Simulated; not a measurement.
# Structure search: one SiSn2 candidate

The calculation used DFT PBE, scalar-relativistic, plane waves, PAW. Cutoff 420 eV, Gaussian smearing, Γ-centred meshes. Cell and atoms relax first on a coarse mesh, the cell is then made exact in the group found at 0.06 to 0.08 Å, and last on a converged mesh; the steps can't lower the symmetry of their start. No spin polarisation.

The guess for SiSn2 was made by a generator: species swapped into a database cell of Ni2H (R-3m, No. 166), with Sn on the Ni sites and Si on the H sites. Its size is a rough estimate.

```
CELL_PARAMETERS angstrom
1.72984 0.99873 5.66751
-1.72984 0.99873 5.66751
0.00000 -1.99745 5.66751
ATOMIC_POSITIONS crystal
Si 0.50000 0.50000 0.50000
Sn 0.74727 0.74727 0.74727
Sn 0.25273 0.25273 0.25273
```

Energies over the elements count from the elements' standard structures at the same level, with no fitted energy shifts. The references include grey tin.

Question: Describe the relaxed structure.

Answer: The symmetry stays R-3m (No. 166). The end has the cadmium chloride type. The volume per atom grows by 29.6 %, from 19.6 to 25.4 Å³. The shortest distance goes from 2.48 Å (Si–Sn) to 2.79 Å (Si–Sn). The ratio c/a of the conventional cell changes by a factor of 0.88. Conventional cell: a = 3.936 Å, c = 17.029 Å. Around Si lie 6 Sn at 2.79 Å; Sn has 3 Si at 2.79 Å.

```cif
data_structure
_symmetry_space_group_name_H-M 'R-3m:H'
_symmetry_Int_Tables_number 166
_cell_length_a 3.9357
_cell_length_b 3.9357
_cell_length_c 17.0292
_cell_angle_alpha 90.000
_cell_angle_beta 90.000
_cell_angle_gamma 120.000
_cell_volume 228.44
loop_
_atom_site_label
_atom_site_type_symbol
_atom_site_symmetry_multiplicity
_atom_site_Wyckoff_symbol
_atom_site_fract_x
_atom_site_fract_y
_atom_site_fract_z
_atom_site_occupancy
Si1 Si 3 b 0.66667 0.33333 0.83333 1
Sn1 Sn 6 c 0.00000 0.00000 0.73854 1
```

Question: How does it come out in energy, and is it a metal?

Answer: The energy over the elements is +0.24 eV/atom and the gap on the 12×12×12 mesh of the 3-atom cell is 0 eV (a metal).

The separate elements lie lower, so it is unstable against them.

The last run used Gaussian smearing of 0.10 eV. A structure relaxed within its symmetry needn't be a true minimum. Another cell of the same search, in P-3m1, lies 129 meV/atom lower, so this cell isn't the stable form at this level.

Run times: 3 of the runs behind this (PBE cell relaxation; inputs of 3 to 6 atoms) took 16 s to 2.7 min of wall time each, on one thread of Intel Xeon Platinum 8488C (Sapphire Rapids). Launch command: `dft run input.yaml --threads 1 --pin off --max-ram 2560MiB --backend cpu --events-out ev --progress --plain --runs-dir out`. The hosts were shared, and the program was a development build.
